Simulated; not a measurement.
The calculation used an electronic-structure code, DFT PBE, scalar-relativistic, plane waves, PAW. All cells share a 420 eV cutoff and Γ-centred k meshes spaced at most about 0.3 Å⁻¹ (2π included). No spin polarisation.

Energies over the elements count from the elements' standard structures at the same level, with no fitted energy shifts.

All energies are static (0 K, no zero-point motion). Only the structures computed here compete, so a lower one can exist. Spin–orbit coupling, which can matter for Te, is left out. Kohn–Sham gaps at this level usually fall short of measured ones. The missing spin–orbit coupling can work the other way here. The reference form of Te is held partly by dispersion forces, which this level lacks.

A search for Sc2GeTe4 gave 6 distinct relaxed structures. Coordination counts Ge or Te atoms around Sc (for each partner element, those within 1.25 times its shortest distance or 1.15 times the sum of covalent radii, where it is the nearest in units of that sum or under 1.3). Cells relaxed within their symmetry can be saddle points.

Problem. What is the best candidate for Sc2GeTe4?

Solution. The one with space group C2/m (No. 12), reached from: a cell proposed by chemical analogy. It has a = 15.613 Å, b = 4.166 Å, c = 7.253 Å, β = 116.0°, 30.3 Å³/atom, a gap of 0.34 eV on the mesh. Sc is surrounded by 6 Te at 2.89–3.02 Å and 1 Ge at 3.64 Å; Ge has 6 Te at 3.01–3.03 Å; Te on its first site is surrounded by 3 Sc at 2.89–2.94 Å and 1 Ge at 3.01 Å; Te on its second site is surrounded by 3 Sc at 2.97–3.02 Å and 2 Ge at 3.03 Å. Its energy over the elements is −0.876 eV/atom. Whether it is stable depends on the other phases of the system, which aren't compared here. An observed structure of this formula, if there is one, may be missing.

```cif
data_structure
_symmetry_space_group_name_H-M 'P 1'
_symmetry_Int_Tables_number 1
_cell_length_a 8.0796
_cell_length_b 8.0796
_cell_length_c 7.2533
_cell_angle_alpha 115.103
_cell_angle_beta 115.103
_cell_angle_gamma 29.883
_cell_volume 211.95
loop_
_atom_site_label
_atom_site_type_symbol
_atom_site_fract_x
_atom_site_fract_y
_atom_site_fract_z
_atom_site_occupancy
Sc1 Sc 0.74128 0.74128 0.72144 1
Sc2 Sc 0.25872 0.25872 0.27856 1
Ge1 Ge 0.00000 0.00000 0.00000 1
Te1 Te 0.12242 0.12242 0.45694 1
Te2 Te 0.87758 0.87758 0.54306 1
Te3 Te 0.63613 0.63613 0.97740 1
Te4 Te 0.36387 0.36387 0.02260 1
```

Problem. How much higher is the P2/m structure with 29.8 Å³/atom and coordination Sc 6 (reached from: CaEr2Te4 type (P2/m))?

Solution. 15 meV/atom. Its gap on the mesh is 0.42 eV.

Problem. How much higher is the Fd-3m structure with 32.7 Å³/atom and coordination Sc 6 (reached from: a cell proposed by chemical analogy)?

Solution. 25 meV/atom. It has the spinel type. Its gap on the mesh is 0.65 eV.
